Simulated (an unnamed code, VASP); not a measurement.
# Two plane-wave programs on SiS2

POSCAR

```
SiS2
1.0
    1.6410605768      0.9474667658      5.9318987607
   -1.6410605768      0.9474667658      5.9318987607
    0.0000000000     -1.8949335315      5.9318987607
Si S
1 2
Direct
    0.0000000000      0.0000000000      0.0000000000
    0.2596321464      0.2596321464      0.2596321464
    0.7403678536      0.7403678536      0.7403678536
```

INCAR.step1

```
PREC = Accurate ; ENCUT = 520
EDIFF = 1E-5 ; ISMEAR = 0
SIGMA = 0.01 ; LREAL = F
LASPH = T ; NELM = 100
ALGO = Normal ; ISIF = 2
LWAVE = T ; LCHARG = F
NBANDS = 15 ; GGA = PE
```

File INCAR.step2:

```
PREC = Accurate ; ENCUT = 520
EDIFF = 1E-6 ; ISMEAR = 0
SIGMA = 0.01 ; LREAL = F
LASPH = T ; NELM = 100
ALGO = Normal ; ISIF = 2
LWAVE = F ; LCHARG = F
GGA = PE ; LHFCALC = T
HFSCREEN = 0.2079 ; PRECFOCK = Normal
NBANDS = 15 ; ISTART = 1
```

The input KPOINTS:

```
regular mesh
0
Gamma
  4 4 4
```

Input for the unnamed code:

```yaml
crystal:
  lattice:
    - [1.6410605768, 0.9474667658, 5.9318987607]
    - [-1.6410605768, 0.9474667658, 5.9318987607]
    - [0.0, -1.8949335315, 5.9318987607]
  atoms:
    - { symbol: Si, position: [0.0, 0.0, 0.0] }
    - { symbol: S, position: [0.2596321464, 0.2596321464, 0.2596321464] }
    - { symbol: S, position: [0.7403678536, 0.7403678536, 0.7403678536] }
kpoints:
  mp_grid: { grid: [4, 4, 4] }
hamiltonian:
  xc: hse06
scf:
  occupations: { method: fixed }
  n_extra_bands: 4
output:
  forces: true
  stress: true
  eigenvalues: true
```

The cell was built by a generator and needn't be a form met in nature.

Alike in both runs: task single point; functional HSE06; k mesh 4 × 4 × 4; no spin polarisation.

|  | VASP | unnamed code |
| --- | --- | --- |
| version | VASP 6.6.1 | unnamed code |
| potentials or method | VASP PAW PBE potentials, release 64 (Si, S) | plane waves, PAW |
| plane-wave cutoff (eV) | 520 | 420 |
| occupations | gaussian, width 0.01 eV | fixed |
| valence electrons in the cell | 16 | 16 |

|  | VASP | unnamed code | unnamed code less VASP |
| --- | --- | --- | --- |
| gap on the k mesh at the Fermi level (eV) | 2.22 | 2.23 | +0.015 |
| pressure (GPa) | -0.6 | -0.1 | +0.48 |
| largest component of the traceless stress (GPa) | 1.04 | 1.10 | +0.066 |
| rms of the force components (eV/Å) | 0.211 | 0.189 | -0.0221 |

Atom by atom the forces differ by 0.022 eV/Å (rms over components). The unnamed code warned: «stress_exchange_threshold_loose».

Caveats: the k mesh is coarse (spacing up to 0.56 Å⁻¹), so the values aren't converged, least of all with exact exchange; the PAW data sets were made with another functional, which shifts forces and pressure a little (VASP). A k mesh can miss the band edges.

Time and hardware:

- unnamed code: 29 s of wall time on 4 threads (processor not recorded), started by `dft run input.yaml --threads 4 --pin off --max-ram 3686MiB --backend cpu --events-out ev --progress --plain --runs-dir out`.

Each time is that of a single run on a shared host, so it is rough. A time includes anything else that the run computed. The unnamed code was a development build. These times show the scale of the cost.
